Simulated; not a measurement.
Computed with DFT PBE, scalar-relativistic, plane waves, PAW. Settings: cutoff 420 eV, Γ-centred meshes spaced at most about 0.3 Å⁻¹, and about 0.25 Å⁻¹ or finer for metals (2π included), Gaussian smearing. No spin polarisation.

These are static total energies at zero pressure.

Compare these two cells of GaB₂As₂, each relaxed at this level.

1. Space group P-3m1 (No. 164), trigonal, a = 3.366 Å, c = 9.117 Å. Around Ga lie 6 B at 2.97 Å, 6 Ga at 3.37 Å and 6 As at 3.37 Å; B is surrounded by 3 As at 2.01 Å and 3 Ga at 2.97 Å; around As lie 3 B at 2.01 Å, 6 As at 3.37 Å and 3 Ga at 3.37 Å.

2. Space group P4/mmm (No. 123), tetragonal, a = 4.171 Å, c = 4.540 Å. Ga is surrounded by 4 B at 2.09 Å; around B lie 2 Ga at 2.09 Å and 2 As at 2.27 Å; As has 2 B at 2.27 Å.

Question: Which would you expect to be lower, and how large is the difference?

Answer: Cell 1 is lower, by 0.62 eV/atom. Cell 1 has space group P-3m1 (No. 164), 17.9 Å³/atom and no gap on its mesh; cell 2 has space group P4/mmm (No. 123), 15.8 Å³/atom and no gap. The shortest distance is 2.01 Å (B–As) in cell 1 and 2.09 Å (Ga–B) in cell 2. Even the lower one lies +0.37 eV/atom against the reference forms of the elements (uncorrected), so neither is stable at this level. Both come from invented guesses.

No dispersion correction is applied, so the spacing and binding between layers, chains or molecules are poorly described (P-3m1), and this can change margins and order among such cells. In P-3m1, P4/mmm an odd number of electrons in the primitive cell allows no gap without spin; a larger cell or a magnetic state could open one. Cells relaxed within their symmetry can be saddle points.
